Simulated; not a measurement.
The calculation used an electronic-structure code, DFT PBE, scalar-relativistic, plane waves, PAW. All cells share a 420 eV cutoff and Γ-centred k meshes spaced at most about 0.3 Å⁻¹ (about 0.25 or finer for metals, 2π included). No spin polarisation.

All energies are static (0 K, no zero-point motion).

Compare these two cells of Cd₂Cl₃, each relaxed at this level.

A.

Space group Pm-3m (No. 221). a = 5.194 Å, b = 5.194 Å, c = 5.194 Å, α = 90.00°, β = 90.00°, γ = 90.00°
```tsv
atom	site	symmetry	x	y	z
Cd	1a	m-3m	0.0000	0.0000	0.0000
Cd	1b	m-3m	0.5000	0.5000	0.5000
Cl	3d	4/mm.m	0.5000	0.0000	0.0000
```

B.

Space group P-3m1 (No. 164). a = 4.088 Å, b = 4.088 Å, c = 9.954 Å, α = 90.00°, β = 90.00°, γ = 120.00°
```tsv
atom	site	symmetry	x	y	z
Cd	2d	3m.	0.3333	0.6667	0.1809
Cl	1a	-3m.	0.0000	0.0000	0.0000
Cl	2d	3m.	0.3333	0.6667	0.6884
```

**Question.** Which would you expect to be lower, and how large is the difference?

**Answer.** B is lower, by 123 meV/atom. A has space group Pm-3m (No. 221), 28.0 Å³/atom and no gap on its mesh; B has space group P-3m1 (No. 164), 28.8 Å³/atom and no gap. Counting Cl atoms around Cd (those within 1.25 times the shortest such distance or 1.15 times the sum of covalent radii; a plus sign parts nearer from farther groups; the shortest distance is added where it is long for a bond; a slash parts the counts of unlike sites), A has Cd 6/12 from 3.7 Å and B has Cd 3+3. In A, around Cd on its first site lie 6 Cl at 2.60 Å; Cd on its second site is surrounded by 12 Cl at 3.67 Å (long contacts); Cl has 2 Cd at 2.60 Å, 4 Cd at 3.67 Å and 8 Cl at 3.67 Å. In B, Cd is surrounded by 3 Cl at 2.69 Å and 3 Cl at 2.97 Å; Cl on a site of symmetry -3m has 6 Cd at 2.97 Å; Cl on a site of symmetry 3m is surrounded by 3 Cd at 2.69 Å. Both come from invented guesses.

Weakly bound directions are ill-defined at this level, which has no dispersion term (P-3m1), and this can change margins and order among such cells. In Pm-3m, P-3m1 an odd number of electrons in the primitive cell allows no gap without spin; a larger cell or a magnetic state could open one. A magnetic state wasn't ruled out in cells without spin, among them Pm-3m, P-3m1. Cells relaxed within their symmetry can be saddle points.
